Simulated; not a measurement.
Theory: DFT PBE, scalar-relativistic, plane waves, PAW. All cells share a 420 eV cutoff and Γ-centred k meshes spaced at most about 0.3 Å⁻¹ (about 0.25 or finer for metals, 2π included). No spin polarisation.

All energies are static (0 K, no zero-point motion).

Compare these two cells of Li2SiN3, each relaxed at this level.

A.

```
CELL_PARAMETERS angstrom
2.90834 -4.36023 0.00000
2.90834 4.36023 0.00000
-2.39775 0.00000 4.96829
ATOMIC_POSITIONS crystal
Li 0.81561 0.20108 0.51413
Li 0.20108 0.81561 0.01413
Li 0.48482 0.44650 0.93195
Li 0.44650 0.48482 0.43195
Si 0.89320 0.08740 0.99180
Si 0.08740 0.89320 0.49180
N 0.44266 0.89664 0.59463
N 0.89664 0.44266 0.09463
N 0.07955 0.08296 0.78232
N 0.08296 0.07955 0.28232
N 0.51073 0.80885 0.81017
N 0.80885 0.51073 0.31017
```

B.

```
CELL_PARAMETERS angstrom
-1.43899 4.08813 2.69667
1.43899 -4.08813 2.69667
1.43899 4.08813 -2.69667
ATOMIC_POSITIONS crystal
Li 0.33659 0.99561 0.34098
Li 0.65463 0.99561 0.65902
Si 0.04623 0.04623 0.00000
N 0.83726 0.74875 0.08851
N 0.66024 0.74875 0.91149
N 0.21505 0.71505 0.50000
```

Question: Which is lower in energy, and by how much?

Answer: A is lower, by 54 meV/atom. A has space group Cc (No. 9), 10.5 Å³/atom and no gap on its mesh; B has space group Imm2 (No. 44), 10.6 Å³/atom and no gap. Counting N atoms around Li and Si (those within 1.25 times the shortest such distance or 1.15 times the sum of covalent radii, 1.27 where that leaves under three; a plus sign parts nearer from farther groups), A has Li 4, Si 4 and B has Li 3+1, Si 4. A and B both hold N–N pairs. In A, Li on its first site has 4 N at 2.14–2.27 Å and 1 Si at 2.53 Å; around Si lie 2 N at 1.68–1.69 Å, 2 N at 1.80 Å, 1 N at 2.45 Å and 1 Li at 2.53 Å; N on its first site is surrounded by 1 N at 1.39 Å, 1 Si at 1.80 Å and 2 Li at 2.14–2.22 Å; 3 more sites not described. In B, Li has 3 N at 1.99–2.07 Å and 1 N at 2.46 Å; around Si lie 4 N at 1.70–1.76 Å; N on a site of symmetry m has 1 N at 1.45 Å, 1 Si at 1.76 Å and 2 Li at 2.07 Å; 1 more site not described. Both come from invented guesses.

In Imm2 an odd number of electrons in the primitive cell allows no gap without spin; a larger cell or a magnetic state could open one. Cells relaxed within their symmetry can be saddle points.
